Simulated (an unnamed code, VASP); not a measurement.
# Cross-check of ZrBr (linear Zr-Br chain) between VASP and the unnamed code, part 2 of 2

One calculation is typed for both programs; each brings its own data sets. How far apart do they land? The structure shown is the end of the unnamed-code relaxation below.

VASP 6.6.1 and the unnamed code.

So far: The starting structure; the unnamed code: relaxation, PBE.

### Step 3. VASP: single point, PBE

Level of this step: VASP Kohn-Sham DFT of a periodic cell, PBE, VASP PAW PBE potentials, recommended, spin-polarised from a ferromagnetic start; plane waves and PAW (Zr_sv, Br) (VASP).

The same cell, functional, mesh and smearing now go to VASP, with its own data sets.

Lines of VASP's logs that name or quote its potential files are left out.

The input, INCAR:

```
SYSTEM = ZrBr
  PREC = Accurate
  ENCUT = 520
  EDIFF = 1E-7
  ISMEAR = -1
  SIGMA = 0.05
  LREAL = .FALSE.
  LASPH = .TRUE.
  NELM = 150
  ALGO = Normal
  ISIF = 2
  LWAVE = .FALSE.
  LCHARG = .FALSE.
  ISPIN = 2
  MAGMOM = 1 0
  LORBIT = 11
  LMAXMIX = 4
  GGA = PE
  NBANDS = 20
```

The input, POSCAR:

```
ZrBr
1.0
    7.5000000000      0.0000000000      0.0000000000
    0.0000000000      7.5000000000      0.0000000000
    0.0000000000      0.0000000000      5.2301400086
Zr Br
1 1
Direct
    0.5000000000      0.5000000000      0.0000000000
    0.5000000000      0.5000000000      0.5000000000
```

The input, KPOINTS:

```
regular mesh
0
G
  1 1 14
  0 0 0
```

Potentials, in the order of the species: Zr_sv and Br (PBE family, release 64).

On the command line:

```sh
$ mpirun -np 1 vasp_std > vasp.out
```

Numbers of over 12 decimals in the logs are rounded to 6 here.

The program printed:

```text
[banner, memory and clock lines left out]
POSCAR found type information on POSCAR ZrBr
 POSCAR found :  2 types and       2 ions
 LDA part: xc-table for (Slater+PW92), standard interpolation
 POSCAR, INCAR and KPOINTS ok, starting setup
 FFT: planning ... GRIDC
 FFT: planning ... GRID_SOFT
 FFT: planning ... GRID
 WAVECAR not read
 entering main loop
N       E                     dE             d eps       ncg     rms          rms(c)
DAV:   1     0.109519793126E+03    0.10952E+03   -0.77805E+03   808   0.678E+02
DAV:   2     0.759111348784E+01   -0.10193E+03   -0.97872E+02   872   0.157E+02
DAV:   3    -0.754573853983E+01   -0.15137E+02   -0.14843E+02  1116   0.470E+01
DAV:   4    -0.844756883123E+01   -0.90183E+00   -0.89000E+00   856   0.900E+00
DAV:   5    -0.847663004475E+01   -0.29061E-01   -0.29040E-01   928   0.140E+00    0.717E+00
DAV:   6    -0.772308382350E+01    0.75355E+00   -0.20589E+00   740   0.619E+00    0.324E+00
DAV:   7    -0.775051621361E+01   -0.27432E-01   -0.22954E-01   788   0.226E+00    0.198E+00
DAV:   8    -0.789896033023E+01   -0.14844E+00   -0.10642E-01   732   0.169E+00    0.381E+00
DAV:   9    -0.789550939783E+01    0.34509E-02   -0.63634E-03   708   0.431E-01    0.381E+00
DAV:  10    -0.778541878786E+01    0.11009E+00   -0.65362E-02   640   0.116E+00    0.399E+00
DAV:  11    -0.778458779201E+01    0.83100E-03   -0.29480E-03   836   0.329E-01    0.399E+00
DAV:  12    -0.782289108896E+01   -0.38303E-01   -0.11559E-02   692   0.627E-01    0.392E+00
DAV:  13    -0.804131546896E+01   -0.21842E+00   -0.44981E-01   716   0.324E+00    0.234E+00
DAV:  14    -0.808992192202E+01   -0.48606E-01   -0.13309E-01   816   0.177E+00    0.159E+00
[...]
DAV:  28    -0.817741669179E+01   -0.32058E-04   -0.53891E-06   680   0.853E-03    0.429E-03
DAV:  29    -0.817742469238E+01   -0.80006E-05   -0.93185E-07   656   0.402E-03    0.256E-03
DAV:  30    -0.817743238274E+01   -0.76904E-05   -0.50403E-07   624   0.314E-03    0.122E-03
DAV:  31    -0.817743743551E+01   -0.50528E-05   -0.49623E-07   624   0.265E-03    0.704E-04
DAV:  32    -0.817743819963E+01   -0.76411E-06   -0.42518E-07   592   0.249E-03    0.149E-04
DAV:  33    -0.817743881179E+01   -0.61217E-06   -0.14120E-07   564   0.143E-03    0.182E-04
DAV:  34    -0.817743891768E+01   -0.10589E-06   -0.41337E-08   588   0.732E-04    0.175E-04
DAV:  35    -0.817743897673E+01   -0.59046E-07   -0.73793E-09   576   0.377E-04
   1 F= -.81774390E+01 E0= -.81429894E+01  d E =-.688991E-01  mag=     3.0000
```

Parts of OUTCAR (step 3):

```text
 ion  position               nearest neighbor table
   1  0.500  0.500  0.000-   2 2.62   2 2.62
   2  0.500  0.500  0.500-   1 2.62   1 2.62

The overall configuration has the point symmetry D_4h.

----------------------------------------------------------------------------------------

  volume of cell :     294.1954

  direct lattice vectors                    reciprocal lattice vectors
     7.500000000  0.000000000  0.000000000     0.133333333  0.000000000  0.000000000
     0.000000000  7.500000000  0.000000000     0.000000000  0.133333333  0.000000000
     0.000000000  0.000000000  5.230140009     0.000000000  0.000000000  0.191199470

 Following reciprocal coordinates:
            Coordinates               Weight
  0.000000  0.000000  0.000000      1.000000
  0.000000  0.000000  0.071429      2.000000
  0.000000  0.000000  0.142857      2.000000
  0.000000  0.000000  0.214286      2.000000
  0.000000  0.000000  0.285714      2.000000
  0.000000  0.000000  0.357143      2.000000
  0.000000  0.000000  0.428571      2.000000
  0.000000  0.000000  0.500000      1.000000
   k-points           NKPTS =      8   k-points in BZ     NKDIM =      8   number of bands    NBANDS=     20
   number of dos      NEDOS =    301   number of ions     NIONS =      2
   total plane-waves  NPLWV = 125440
   dimension x,y,z NGX =    56 NGY =   56 NGZ =   40
   dimension x,y,z NGXF=   112 NGYF=  112 NGZF=   80
   ions per type =               1   1
   NGX,Y,Z   is equivalent  to a cutoff of  12.41, 12.41, 12.71 a.u.
[...]
9      -2.4026      1.00000
     10      -1.6746      0.58343
     11      -1.6364      0.39503
     12      -0.5843      0.00000
     13      -0.5843      0.00000
     14       0.8175      0.00000
     15       0.8175      0.00000
     16       1.1968      0.00000
     17       2.5513      0.00000
     18       3.1840      0.00000
     19       3.9633      0.00000
     20       4.3245      0.00000

 k-point     8 :       0.0000    0.0000    0.5000
  band No.  band energies     occupation
      1     -51.7187      1.00000
      2     -30.0476      1.00000
      3     -29.8342      1.00000
      4     -29.8342      1.00000
      5     -18.2137      1.00000
      6      -8.5367      1.00000
      7      -6.5129      1.00000
      8      -6.5129      1.00000
      9      -2.3901      1.00000
     10      -1.6713      0.56748
     11      -1.6321      0.37448
     12      -0.4536      0.00000
     13      -0.4536      0.00000
     14       0.7257      0.00000
     15       0.7257      0.00000
     16       1.1985      0.00000
     17       2.5205      0.00000
     18       3.2949      0.00000
     19       3.8002      0.00000
     20       4.4478      0.00000
 Fermi energy:        -1.6577181065

 spin component 2

 k-point     1 :       0.0000    0.0000    0.0000
  band No.  band energies     occupation
      1     -50.6837      1.00000
      2     -29.0086      1.00000
      3     -28.4990      1.00000
      4     -28.4990      1.00000
      5     -18.5439      1.00000
      6      -6.6517      1.00000
      7      -6.1500      1.00000
      8      -6.1500      1.00000
      9      -1.0845      0.00001
     10      -0.7402      0.00000
     11      -0.7402      0.00000
     12       0.0093      0.00000
     13       0.1922      0.00000
     14       0.4984      0.00000
     15       2.4867      0.00000
     16       2.5248      0.00000
     17       2.5248      0.00000
     18       3.2480      0.00000
     19       4.9251      0.00000
     20       4.9375      0.00000

 k-point     2 :       0.0000    0.0000    0.0714
  band No.  band energies     occupation
      1     -50.6837      1.00000
      2     -29.0101      1.00000
      3     -28.4989      1.00000
      4     -28.4989      1.00000
      5     -18.5289      1.00000
      6      -6.7522      1.00000
      7      -6.1629      1.00000
      8      -6.1629      1.00000
      9      -1.0671      0.00001
     10      -0.6858      0.00000
     11      -0.6858      0.00000
     12       0.0170      0.00000
     13       0.1980      0.00000
     14       0.6582      0.00000
     15       2.4982      0.00000
     16       2.5276      0.00000
     17       2.5276      0.00000
     18       3.2576      0.00000
     19       4.6526      0.00000
     20       4.9155      0.00000

 k-point     3 :       0.0000    0.0000    0.1429
  band No.  band energies     occupation
      1     -50.6837      1.00000
      2     -29.0144      1.00000
      3     -28.4988      1.00000
      4     -28.4988      1.00000
      5     -18.4865      1.00000
      6      -7.0174      1.00000
      7      -6.1983      1.00000
      8      -6.1983      1.00000
      9      -1.0167      0.00000
     10      -0.5276      0.00000
     11      -0.5276      0.00000
     12       0.0391      0.00000
     13       0.2146      0.00000
     14       1.0747      0.00000
     15       2.5294      0.00000
     16       2.5294      0.00000
     17       2.5487      0.00000
     18       3.2861      0.00000
     19       4.2528      0.00000
     20       4.8873      0.00000

 k-point     4 :       0.0000    0.0000    0.2143
  band No.  band energies     occupation
      1     -50.6837      1.00000
      2     -29.0206      1.00000
      3     -28.4987      1.00000
      4     -28.4987      1.00000
      5     -18.4241      1.00000
      6      -7.3668      1.00000
      7      -6.2479      1.00000
      8      -6.2479      1.00000
      9      -0.9384      0.00000
     10      -0.2806      0.00000
     11      -0.2806      0.00000
     12       0.0717      0.00000
     13       0.2390      0.00000
     14       1.5340      0.00000
     15       2.5100      0.00000
     16       2.5100      0.00000
     17       2.7412      0.00000
     18       3.3314      0.00000
     19       3.9501      0.00000
     20       4.8429      0.00000

 k-point     5 :       0.0000    0.0000    0.2857
  band No.  band energies     occupation
      1     -50.6836      1.00000
      2     -29.0275      1.00000
      3     -28.4986      1.00000
      4     -28.4986      1.00000
      5     -18.3532      1.00000
      6      -7.7198      1.00000
      7      -6.3008      1.00000
      8      -6.3008      1.00000
      9      -0.8419      0.00000
     10       0.0317      0.00000
     11       0.0317      0.00000
     12       0.1092      0.00000
     13       0.2668      0.00000
     14       1.7183      0.00000
     15       2.4381      0.00000
     16       2.4381      0.00000
     17       3.2333      0.00000
     18       3.3896      0.00000
     19       3.8466      0.00000
     20       4.7888      0.00000

------------------------ aborting loop because EDIFF is reached ----------------------------------------

  FORCE on cell =-STRESS in cart. coord.  units (eV):
  Direction    XX          YY          ZZ          XY          YZ          ZX
  --------------------------------------------------------------------------------------
  augment     0.02369     0.02369    -1.84037     0.00000     0.00000    -0.00000
  -------------------------------------------------------------------------------------
  Total       -0.3102544     -0.3102544      0.1203012      0.0000000     -0.0000000     -0.0000000
  in kB       -1.6896345     -1.6896345      0.6551560      0.0000000     -0.0000000     -0.0000000
  external PRESSURE =      -0.9080376 kB  Pullay stress =       0.0000000 kB

 VOLUME and BASIS-vectors are now :
 -----------------------------------------------------------------------------
  energy-cutoff  :      520.00
  volume of cell :      294.20
      direct lattice vectors                 reciprocal lattice vectors
     7.500000000  0.000000000  0.000000000     0.133333333  0.000000000  0.000000000
     0.000000000  7.500000000  0.000000000     0.000000000  0.133333333  0.000000000
     0.000000000  0.000000000  5.230140009     0.000000000  0.000000000  0.191199470

 POSITION                                       TOTAL-FORCE (eV/Angst)
 -----------------------------------------------------------------------------------
      3.75000      3.75000      0.00000         0.000000      0.000000      0.000000
      3.75000      3.75000      2.61507         0.000000      0.000000      0.000000
 -----------------------------------------------------------------------------------
    total drift:                                0.000000      0.000000      0.000000

  FREE ENERGIE OF THE ION-ELECTRON SYSTEM (eV)
  ---------------------------------------------------
  free  energy   TOTEN  =        -8.1774389767 eV

  energy  without entropy=       -8.1085399024  energy(sigma->0) =       -8.14298944

 total charge
# of ion       s       p       d       tot
------------------------------------------
    1        2.155   5.898   1.770   9.823
    2        1.603   3.285   0.025   4.913
--------------------------------------------------
tot          3.758   9.183   1.795  14.736

 magnetization (x)
# of ion       s       p       d       tot
------------------------------------------
    1        0.112   0.003   1.542   1.657
    2       -0.002  -0.057   0.022  -0.038
--------------------------------------------------
tot          0.110  -0.054   1.563   1.619

[... 3 further parts left out ...]
```

### Step 4. Comparison

Known differences besides the potentials themselves: the cutoff is 420 eV in the unnamed code and 520 eV in VASP; the unnamed code's pressure holds a Pulay correction, VASP's none; site moments are counted in spheres of each program's own size. Total energies have different zeros and are not compared.

The two programs side by side:

```
          quantity  unnamed  VASP  difference
    pressure (GPa)   -0.14  -0.09       -0.05
 total moment (μB)    3.00   3.00        0.00
moment on Zr1 (μB)    1.30   1.66       -0.35
```

### Step 5. Summary of results

| Property | Result |
| --- | --- |
| difference in total moment (single point, PBE) | -2.0e-4 μB |

The difference in total moment is -2.0e-4 μB (single point, PBE). 1 further pair of this series is not shown here. How closely two codes agree says nothing of how well the functional describes the real material.

[Lines on the potential files, build, host, timing and source positions are cut from VASP's logs without a mark.]

[Logs are printed without paths, hosts, clocks, repeated set-up lines and the standing remarks that a program may print on its own settings, such as how far it seeks lower states.]

[Hosts, paths, dates, database ids (printed as entryN), source tags and the programs' standing remarks are cut or masked in the printed files.]

[VASP runs that did not converge can be left out without a line of their own.]
